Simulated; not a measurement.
**Computed properties of In2SbN (ordering on zincblende)**

All numbers come from an electronic-structure code. The calculation is non-magnetic, and the structure need not be a phase that has been made.

Structure: an ordered 4-atom cell of In2SbN on the zincblende lattice (P-4m2), at its r2SCAN minimum. It is tetragonal, P-4m2 (No. 115); a = 3.853 Å, c = 6.459 Å in the conventional setting, 23.98 Å³ an atom. N is surrounded by 4 In at 2.22 Å; In is surrounded by 2 N at 2.22 Å and 2 Sb at 2.87 Å; Sb is surrounded by 4 In at 2.87 Å.

```xyz
4
Lattice="3.8532 0.0000 0.0000 0.0000 3.8532 0.0000 0.0000 0.0000 6.4593" Properties=species:S:1:pos:R:3 pbc="T T T"
N     0.0000    0.0000    0.0000
In    0.0000    1.9266    5.3507
Sb    1.9266    1.9266    3.2296
In    1.9266    0.0000    1.1086
```

Relaxed lattice by functional, symmetry kept:

| functional | k mesh | a (Å) | c (Å) | volume (Å³/atom) |
| --- | --- | --- | --- | --- |
| PBE | 6×6×4 | 3.869 | 6.615 | 24.76 |
| r2SCAN | 6×6×4 | 3.853 | 6.459 | 23.98 |

On this one geometry the levels give:
```
  level  k mesh             gap (eV)  kind  edges  least direct gap (eV)       rough cost
    PBE   6×6×4  none (overlap 1.29)     –      –                      –  40 core-seconds
PBE+SOC   6×6×4  none (overlap 1.24)     –      –                      –   2 core-minutes
 r2SCAN   6×6×4  none (overlap 1.16)     –      –                      –  50 core-seconds
```
All runs use a smearing of 0.02 eV.
Wave cutoffs: 420 eV, 500 eV (r2SCAN).
Points off the special ones are mesh points or PBE's searched band edges, reused at the other levels.
Costs come from shared machines and give only the order; PBE's includes the band path. The runs had 2 threads of Arm Neoverse N1 (shared host).

With r2SCAN the bands overlap by 1.16 eV (counted from 1, band 23 peaks at X–R (0.20 of the way from X) and band 24 bottoms out at M): no gap. With PBE+SOC the bands overlap by 1.24 eV (counted from 1, band 46 peaks at X and band 47 bottoms out at M): no gap.

No level opens a gap, but no hybrid is among them, and semilocal functionals can close a real gap.

Only the levels marked +SOC include spin-orbit coupling.

Overlapping bands make a metal at that level, for which these meshes are coarse; small forces, stresses and energy differences are uncertain.
